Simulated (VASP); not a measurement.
# TePt (P-6m2) in VASP: further runs

One crystal, TePt, is run at these levels: PBE+U; tasks: single point.

All numbers are computed with VASP 6.6.1; they aren't measurements. Logs are shortened: lines on timing, memory, paths and dates and some standing lists are left out, and cuts for length are marked.

### Step 1. The structure

Symmetry: P-6m2, No. 187, hexagonal system. Conventional cell: a = 3.955 Å, b = 3.955 Å, c = 3.860 Å, α = 90.00°, β = 90.00°, γ = 120.00°. Pt (site symmetry -6m2) is surrounded by 6 Te at 2.99 Å. Te (site symmetry -6m2) has 6 Pt at 2.99 Å as nearest neighbours.

Measurements of this composition are mostly on another form, of space group No. 166.

### Step 2. Single point, PBE+U, collinear spin, random start

INCAR reads:

```
PREC     = Accurate       # precision mode
ENCUT    = 520            # plane-wave cutoff, eV
EDIFF    = 1E-6           # SCF threshold, eV
ISMEAR   = 0              # smearing method
SIGMA    = 0.05           # smearing width, eV
LREAL    = False          # projectors in reciprocal space
LASPH    = True           # aspherical terms in the spheres
NELM     = 60             # most SCF steps
ALGO     = Normal         # electronic algorithm
ISIF     = 2              # what is computed and relaxed
LWAVE    = False          # write WAVECAR
LCHARG   = False          # write CHGCAR
ISPIN    = 2              # spin polarisation
MAGMOM   = -0.01 0        # initial moments
LORBIT   = 11             # projections on sites
LMAXMIX  = 4              # l up to which the mixer works
LDAU     = True           # DFT+U
LDAUTYPE = 2            
LDAUL    = 2 -1           # shell
LDAUU    = 4 0            # U, eV
LDAUJ    = 0 0          
LDAUPRINT= 1            
GGA      = PE             # functional
NBANDS   = 19             # bands
```

KPOINTS reads:

```
Automatic mesh
0
Gamma
  6 6 5
```

POSCAR reads:

```
TePt
1.0
    3.9548758500      0.0000000000      0.0000000000
   -1.9774379300      3.4250229600      0.0000000000
    0.0000000000      0.0000000000      3.8597628900
Pt Te
1 1
Direct
    0.0000000000      0.0000000000      0.0000000000
    0.6666666667      0.3333333333      0.5000000000
```

Potentials or basis: VASP PAW PBE potentials, release 64 (Pt, Te).

The run is started by

```
cat potpaw_PBE.64/Pt/POTCAR potpaw_PBE.64/Te/POTCAR > POTCAR
mpirun -np 1 vasp_std > vasp.out
```

OUTCAR:

```text
PREC = Accurate
   ENCUT = 520
   EDIFF = 1E-6
   ISMEAR = 0
   LREAL = False
   LASPH = True
   NELM = 60
   ISIF = 2
   ISPIN = 2
   LORBIT = 11
   GGA = PE

 ion  position               nearest neighbor table
   1  0.000  0.000  0.000-   2 2.99   2 2.99   2 2.99   2 2.99   2 2.99   2 2.99
   2  0.667  0.333  0.500-   1 2.99   1 2.99   1 2.99   1 2.99   1 2.99   1 2.99

  LATTYP: Found a hexagonal cell.
 ALAT       =     3.9548758500
 C/A-ratio  =     0.9759504562

  Lattice vectors:

 A1 = (   3.9548758500,   0.0000000000,   0.0000000000)
 A2 = (  -1.9774379300,   3.4250229600,   0.0000000000)
 A3 = (   0.0000000000,   0.0000000000,   3.8597628900)

Analysis of symmetry for initial positions (statically):
=====================================================================
 Subroutine PRICEL returns:
 Original cell was already a primitive cell.

 Routine SETGRP: Setting up the symmetry group for a
 hexagonal supercell.

 Subroutine GETGRP returns: Found 12 space group operations
 (whereof 12 operations were pure point group operations)
 out of a pool of 24 trial point group operations.

The static configuration has the point symmetry D_3h.

Analysis of symmetry for dynamics (positions and initial velocities):
=====================================================================
 Subroutine PRICEL returns:
 Original cell was already a primitive cell.

 Routine SETGRP: Setting up the symmetry group for a
 hexagonal supercell.

 Subroutine GETGRP returns: Found 12 space group operations
 (whereof 12 operations were pure point group operations)
 out of a pool of 24 trial point group operations.

The dynamic configuration has the point symmetry D_3h.

Analysis of structural, dynamic, and magnetic symmetry:
=====================================================================
 Subroutine PRICEL returns:
 Original cell was already a primitive cell.

 Routine SETGRP: Setting up the symmetry group for a
 hexagonal supercell.

 Subroutine GETGRP returns: Found 12 space group operations
 (whereof 12 operations were pure point group operations)
 out of a pool of 24 trial point group operations.
[... 167 lines left out ...]
  o =  0.8868  v =  0.9995  0.0000 -0.0000  0.0000 -0.0315  0.0000  0.0000  0.0000  0.0000  0.0000      0.0000  0.0000  0.0000  0.0000  0.0000  0.0000  0.0000  0.0000  0.0000  0.0000
  o =  0.8869  v =  0.0000  0.0000  0.0000  0.0000  0.0000 -0.0483  0.0000  0.0000 -0.0000 -0.9988      0.0000  0.0000  0.0000  0.0000  0.0000  0.0000  0.0000  0.0000  0.0000  0.0000
  o =  0.8869  v =  0.0000  0.0000  0.0000  0.0000  0.0000  0.9988  0.0000 -0.0000 -0.0000 -0.0483      0.0000  0.0000  0.0000  0.0000  0.0000  0.0000  0.0000  0.0000  0.0000  0.0000
  o =  0.9222  v = -0.0000  0.0000 -1.0000 -0.0000 -0.0000  0.0000  0.0000  0.0000  0.0000  0.0000      0.0000  0.0000  0.0000  0.0000  0.0000  0.0000  0.0000  0.0000  0.0000  0.0000
  o =  0.9222  v =  0.0000  0.0000  0.0000  0.0000  0.0000 -0.0000  0.0000 -1.0000 -0.0000 -0.0000      0.0000  0.0000  0.0000  0.0000  0.0000  0.0000  0.0000  0.0000  0.0000  0.0000

 number of electron      16.0000002 magnetization      -0.0008657

 Free energy of the ion-electron system (eV)
  ---------------------------------------------------
  ext. energy  EPLUGINS =         0.00000000
  ---------------------------------------------------
  free energy    TOTEN  =        -6.05736673 eV

  energy without entropy =       -6.05365978  energy(sigma->0) =       -6.05551325

 E-fermi :   6.3771     XC(G=0): -10.2452

 val. band max:        6.3758499354   @ k =   0.1667   0.0000   0.4000
 cond. band min:       6.3859168430   @ k =   0.1667   0.1667   0.2000
 fundamental gap:      0.0100669076
 Fermi energy:         6.3771125641

 spin component 1

 k-point     1 :       0.0000    0.0000    0.0000
  band No.  band energies     occupation
      1      -6.0687      1.00000
      2       2.6896      1.00000
      3       2.8364      1.00000
      4       2.8364      1.00000
      5       4.0129      1.00000
      6       4.0129      1.00000
[... 438 lines left out ...]
      5       3.7396      1.00000
      6       4.1255      1.00000
[... 11 lines left out ...]
     18      22.1291      0.00000
     19      23.7787      0.00000
 Fermi energy:         6.3771125641

 spin component 2

 k-point     1 :       0.0000    0.0000    0.0000
  band No.  band energies     occupation
      1      -6.0690      1.00000
      2       2.6895      1.00000
      3       2.8360      1.00000
      4       2.8360      1.00000
      5       4.0121      1.00000
      6       4.0121      1.00000
[... 439 lines left out ...]
      6       4.1253      1.00000
[... 11 lines left out ...]
     18      22.1289      0.00000
     19      23.7784      0.00000

------------------------ aborting loop because EDIFF is reached ----------------------------------------

  FORCE on cell =-STRESS in cart. coord.  units (eV):
  Direction    XX          YY          ZZ          XY          YZ          ZX
  --------------------------------------------------------------------------------------
  -------------------------------------------------------------------------------------
  Total       -3.4702962     -3.4702962     -5.2566776      0.0000000     -0.0000000      0.0000000
  in kB     -106.3457561   -106.3457565   -161.0886548      0.0000002     -0.0000000      0.0000000
  external PRESSURE =    -124.5933891 kB  Pullay stress =       0.0000000 kB

 VOLUME and BASIS-vectors are now :
 -----------------------------------------------------------------------------
  energy-cutoff  :      520.00
  volume of cell :       52.28
      direct lattice vectors                 reciprocal lattice vectors
     3.954875850  0.000000000  0.000000000     0.252852438  0.145984423  0.000000000
    -1.977437930  3.425022960  0.000000000     0.000000000  0.291968846  0.000000000
     0.000000000  0.000000000  3.859762890     0.000000000  0.000000000  0.259083272

 POSITION                                       TOTAL-FORCE (eV/Angst)
 -----------------------------------------------------------------------------------
      0.00000      0.00000      0.00000         0.000000      0.000000      0.000000
      1.97744      1.14167      1.92988        -0.000000     -0.000000      0.000000
 -----------------------------------------------------------------------------------
    total drift:                               -0.000000      0.000000      0.000000

  FREE ENERGIE OF THE ION-ELECTRON SYSTEM (eV)
  ---------------------------------------------------
  free  energy   TOTEN  =        -6.0573667259 eV

  energy  without entropy=       -6.0536597798  energy(sigma->0) =       -6.05551325

 total charge

# of ion       s       p       d       tot
------------------------------------------
    1        0.480   0.236   8.524   9.240
    2        1.429   1.684   0.051   3.164
--------------------------------------------------
tot          1.909   1.920   8.575  12.404

 magnetization (x)

# of ion       s       p       d       tot
------------------------------------------
    1       -0.000  -0.000  -0.000  -0.000
    2       -0.000  -0.000  -0.000  -0.000
--------------------------------------------------
tot         -0.000  -0.000  -0.000  -0.001
```

OSZICAR:

```text
N       E                     dE             d eps       ncg     rms          rms(c)
DAV:   1     0.709172750710E+02    0.70917E+02   -0.62624E+03  1612   0.687E+02
DAV:   2    -0.366041047787E+01   -0.74578E+02   -0.66453E+02  1793   0.149E+02
DAV:   3    -0.612611587995E+01   -0.24657E+01   -0.24310E+01  1973   0.263E+01
DAV:   4    -0.615177391583E+01   -0.25658E-01   -0.25650E-01  1802   0.296E+00
DAV:   5    -0.615227196740E+01   -0.49805E-03   -0.49804E-03  1902   0.414E-01    0.891E+00
DAV:   6    -0.605819797292E+01    0.94074E-01   -0.78042E-02  1665   0.234E+00    0.572E+00
DAV:   7    -0.605687401373E+01    0.13240E-02   -0.10879E-01  1769   0.230E+00    0.257E+00
DAV:   8    -0.605798222893E+01   -0.11082E-02   -0.89720E-03  1717   0.819E-01    0.770E-01
DAV:   9    -0.605733299575E+01    0.64923E-03   -0.27192E-03  1653   0.344E-01    0.211E-01
DAV:  10    -0.605736369456E+01   -0.30699E-04   -0.17197E-04  1997   0.667E-02    0.774E-02
DAV:  11    -0.605736140415E+01    0.22904E-05   -0.74908E-06  1719   0.183E-02    0.706E-02
DAV:  12    -0.605736632778E+01   -0.49236E-05   -0.47524E-06  1806   0.166E-02    0.251E-02
DAV:  13    -0.605736672586E+01   -0.39808E-06   -0.13466E-06  1360   0.829E-03
   1 F= -.60573667E+01 E0= -.60555133E+01  d E =-.370695E-02  mag=    -0.0007
```

It took 35 s on 1 thread of Intel Xeon Platinum 8488C (Sapphire Rapids), shared host; peak memory 0.2 GiB.

What came out:

```yaml
Free_energy: -6.0574 eV
Pressure: -12.5 GPa
Band_gap_on_the_k_mesh: none (metal or under the smearing width)
Net_moment: 0.00 μB per cell
Valence_electrons_inside_the_program's_atomic_spheres: Pt 9.24; Te 3.16
```

Eigenvalues of the final occupation matrices:
| site | spin | trace | eigenvalues |
| --- | --- | --- | --- |
| site 1 d | 1 | 4.29 | 0.80 0.80 0.89 0.89 0.92 |
| site 1 d | 2 | 4.29 | 0.80 0.80 0.89 0.89 0.92 |

Caveat: the U is typed as a test and isn't derived for this compound.

(Part 1 of 3 ends here.)
